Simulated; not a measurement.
This trial cell of SiSn2 was written down by chemical analogy (Imma, No. 74). Its size is a guess.

```
Si Sn
1.0
    -2.17500    6.52500    3.07500
     2.17500   -6.52500    3.07500
     2.17500    6.52500   -3.07500
Si Sn
2 4
Direct
  0.87500 0.12500 0.75000
  0.12500 0.87500 0.25000
  0.54167 0.12500 0.41667
  0.45833 0.87500 0.58333
  0.20833 0.12500 0.08333
  0.79167 0.87500 0.91667
```

Computed with DFT PBE, scalar-relativistic, plane waves, PAW. Cutoff 420 eV, Gaussian smearing, Γ-centred meshes. Cell and atoms relax first on a coarse mesh, the cell is then made exact in the group found at 0.06 to 0.08 Å, and last on a converged mesh; the steps can't lower the symmetry of their start. No spin polarisation.

A guess keeps its type if space group and coordination stay and the shape of the cell changes little (axis ratios within about 15 %, angles within 6°); the volume may change.

**Question.** Will the relaxed cell still be of the starting type?

**Answer.** It keeps its type. The symmetry stays Imma (No. 74). The volume per atom grows by 4.4 %, from 29.1 to 30.4 Å³. The shortest distance goes from 2.66 Å (Si–Sn, Si–Si and Sn–Sn) to 2.49 Å (Si–Si). Counting neighbours within 15 % of an atom's shortest distance, the start has Si 4, Sn 4 and the end Si 4, Sn 4.

The last run used an 8×8×8 mesh for its 6-atom cell and Gaussian smearing of 0.10 eV. A structure relaxed within its symmetry needn't be a true minimum. Another cell of the same search, in P-3m1, lies 15 meV/atom lower, so this cell isn't the stable form at this level.

Cost: 3 of the runs behind this (PBE cell relaxation; inputs of 6 atoms) took 39 s to 2.7 min of wall time each, on one thread of Intel Xeon Platinum 8488C (Sapphire Rapids). Launch command: `dft run input.yaml --threads 1 --pin off --max-ram 2560MiB --backend cpu --events-out ev --progress --plain --runs-dir out`. The hosts were shared, so the times are rough. The program was a development build.
